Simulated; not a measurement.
A generator proposed this cell of TiI4.

```yaml
crystal:
  lattice:
    - [4.81396, -4.81396, 0.00000]
    - [4.81396, 4.81396, 0.00000]
    - [0.00000, 0.00000, 4.42518]
  atoms:
    - { symbol: Ti, position: [0.00000, 0.00000, 0.00000] }
    - { symbol: I, position: [0.69500, 0.30500, 0.00000] }
    - { symbol: I, position: [0.30500, 0.69500, 0.00000] }
    - { symbol: I, position: [0.80500, 0.80500, 0.50000] }
    - { symbol: I, position: [0.19500, 0.19500, 0.50000] }
```

Level of theory: DFT PBE, scalar-relativistic, plane waves, PAW. Plane waves to 420 eV, a k mesh through Γ of 4×4×4 on the computed 5-atom cell and Gaussian smearing (0.10 eV); collinear spin from starting moments 1.0 0.0 0.0 0.0 0.0 μB.

Energies over the elements count from the elements' standard structures at the same level, with no fitted energy shifts.

Task: Estimate its pressure, forces and energy as it stands.

Result: The pressure is -3.1 GPa (the mean over three directions, positive in compression), the largest force is 1.35 eV/Å, and the energy is −0.53 eV/atom against the elements. The shortest distance is 2.90 Å.

Task: How much does it gain on relaxing, and where does it end?

Result: Relaxing gains about 0.15 eV/atom (the start's value is from the coarse mesh, so the gain is rough) in 16 ionic steps and ends at −0.67 eV/atom on the finer mesh. The symmetry stays Cmmm (No. 65). The volume per atom grows by 4.9 %, from 41.0 to 43.0 Å³. The shortest distance goes from 2.90 Å (Ti–I) to 2.68 Å (Ti–I). Conventional cell: a = 9.753 Å, b = 11.214 Å, c = 3.935 Å. Ti has 6 I at 2.68–2.81 Å; around I on a site of symmetry 2mm lies 1 Ti at 2.68 Å; I on a site of symmetry m2m is surrounded by 2 Ti at 2.81 Å.

The last run used collinear spin, a 6×6×10 mesh (in the run's order of axes) for its 5-atom cell and Gaussian smearing of 0.10 eV. No dispersion correction is applied, so the spacing and binding between layers, chains or molecules are poorly described. These runs have no spin–orbit coupling, which can matter for I. The reference form of I is held partly by dispersion forces, which this level lacks. The magnetic state reached may not be the lowest. The relaxation can't lower the symmetry of the start. A structure relaxed within its symmetry needn't be a true minimum.

Wall-clock times with 5 atoms in the input, where recorded: PBE single point, 54 s; PBE cell relaxation (2 runs), 6.1 to 29 min each. They ran on one thread of Intel Xeon at 2.7 GHz. Launch command: `dft run input.yaml --threads 1 --pin off --max-ram 2560MiB --backend cpu --events-out ev --progress --plain --runs-dir out`. This isn't a like-for-like benchmark. The hosts were shared with other jobs. The program was a development build.
